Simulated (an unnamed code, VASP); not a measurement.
**Two plane-wave programs on Mn**

The input INCAR:

```
SYSTEM = Mn
  PREC = Accurate
  ENCUT = 600
  EDIFF = 1E-6
  ISMEAR = -1
  SIGMA = 0.1
  LREAL = .False.
  LASPH = .True.
  NELM = 100
  ALGO = Normal
  ISIF = 3
  LWAVE = .False.
  LCHARG = .False.
  GGA = CA
  IBRION = 2
  NSW = 80
  EDIFFG = -0.01
```

KPOINTS

```
Automatic mesh
0
Gamma
  14 14 8
  0 0 0
```

POSCAR

```
Mn
1.0
    2.5517868831      0.0000000000      0.0000000000
   -1.2758934415      2.2099122658      0.0000000000
    0.0000000000      0.0000000000      4.1670679801
Mn
2
Direct
    0.3333333333      0.6666666667      0.2500000000
    0.6666666667      0.3333333333      0.7500000000
```

Input for the unnamed code:

```yaml
crystal:
  lattice:
    - [2.5517868831, 0.0, 0.0]
    - [-1.2758934415, 2.2099122658, 0.0]
    - [0.0, 0.0, 4.1670679801]
  atoms:
    - { symbol: Mn, position: [0.3333333333, 0.6666666667, 0.25] }
    - { symbol: Mn, position: [0.6666666667, 0.3333333333, 0.75] }
hamiltonian:
  xc: lda
  pseudopotentials:
    kind: paw
    paw:
      Mn: "pseudopotentials/Mn.paw"
basis:
  ecutwfc: 420
  fft_grid_basis: typed
kpoints:
  mp_grid: { grid: [14, 14, 8], shift: [0, 0, 0] }
magnetization:
  spin_polarized: false
scf:
  occupations: { method: fermi_dirac, width: 0.1 }
relax:
  max_steps: 60
  f_tol: 0.01
  cell: {}
```

The cell was built by a generator and needn't be a form met in nature.

Alike in both runs: task relaxation of cell and atoms; functional LDA; k mesh 14 × 14 × 8; occupations fermi-dirac, width 0.1 eV; no spin polarisation.

|  | VASP | unnamed code |
| --- | --- | --- |
| version | VASP 6.6.1 | unnamed code |
| potentials or method | VASP PAW LDA potentials, release 64 (Mn_pv) | plane waves (420 eV) with PAW, scalar-relativistic |
| plane-wave cutoff (eV) | 600 | 420 |
| valence electrons in the cell | 26 | 30 |

VASP gave:

| Item | Value |
| --- | --- |
| relaxed volume (Å³/atom) | 10.06 |
| relaxed cell length with the largest relative difference (Å) | 2.434 |
| energy change over the relaxation (meV/atom) | -222 |

Q: Which values does the unnamed code return?

A: Relaxed volume (Å³/atom): 10.05; relaxed cell length with the largest relative difference (Å): 2.433; energy change over the relaxation (meV/atom): -224.

The two sets of potentials don't hold the same shells in valence. The unnamed code warned: «pseudo_functional_mismatch».

Caveats: the run has no spin polarisation. Spin polarisation is off, so any magnetic state and its effect on volume and gap are missing.
